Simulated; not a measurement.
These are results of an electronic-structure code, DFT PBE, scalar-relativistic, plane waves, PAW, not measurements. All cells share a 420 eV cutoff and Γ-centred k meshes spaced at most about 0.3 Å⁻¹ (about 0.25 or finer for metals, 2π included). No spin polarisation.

The zero of energy is the elements' standard structures at the same level; no fitted shifts are applied. The references include grey tin.

Temperature and zero-point effects are left out. Only the structures computed here compete, so a lower one can exist. The zero gap may come from the functional, which often closes small gaps. The reference form of Se is held partly by dispersion forces, which this level lacks.

A search for Sn₃GeSe₄ gave 4 distinct relaxed structures. Coordination counts Se atoms around Ge and Sn (those within 1.25 times the shortest such distance or 1.15 times the sum of covalent radii; the shortest distance is added where it is long for a bond). Cells relaxed within their symmetry can be saddle points.

Question: What is the best candidate for Sn₃GeSe₄?

Answer: The one with Sn and Ge ordered on rock salt sites, space group Pm (No. 6), reached from: a relaxed cell, shaken at random and relaxed again. It has a = 7.330 Å, b = 4.201 Å, c = 7.484 Å, β = 108.9°, 27.2 Å³/atom, no gap on the mesh. Sn on its first site is surrounded by 6 Se at 2.94–3.08 Å; around Sn on its second site lie 6 Se at 2.92–3.11 Å; Ge is surrounded by 3 Se at 2.66–2.73 Å and 3 Se at 3.18–3.27 Å; Se on its first site is surrounded by 1 Ge at 2.66 Å, 4 Sn at 2.94–3.11 Å and 1 Sn at 3.30 Å; 4 more sites not described. Its energy over the elements is −0.37 eV/atom. Whether it is stable depends on the other phases of the system, which aren't compared here. An observed structure of this formula, if there is one, may be missing.

```xyz
8
Lattice="7.3298 0.0000 0.0000 0.0000 4.2008 0.0000 -2.4292 0.0000 7.0792" Properties=species:S:1:pos:R:3 pbc="T T T"
Sn    3.6753    0.0000    0.0421
Sn   -1.2066    0.0000    3.6139
Sn    2.4542    2.1004    3.7032
Ge   -0.0400    2.1004    0.2415
Se    5.0104    2.1004    1.6102
Se    1.1054    0.0000    1.5621
Se    3.6685    0.0000    5.2477
Se    0.0349    2.1004    5.2168
```

Question: How much higher is the Cmmm structure with 26.6 Å³/atom and coordination Sn 6, Ge 6 from 2.9 Å (reached from: Sn and Ge ordered on rock salt sites)?

Answer: 9 meV/atom. It has no gap on its mesh.

Question: How much higher is the Pm-3m structure with 26.6 Å³/atom and coordination Sn 6, Ge 6 from 3.0 Å (reached from: Sn and Ge ordered on rock salt sites)?

Answer: 19 meV/atom. It has no gap on its mesh.
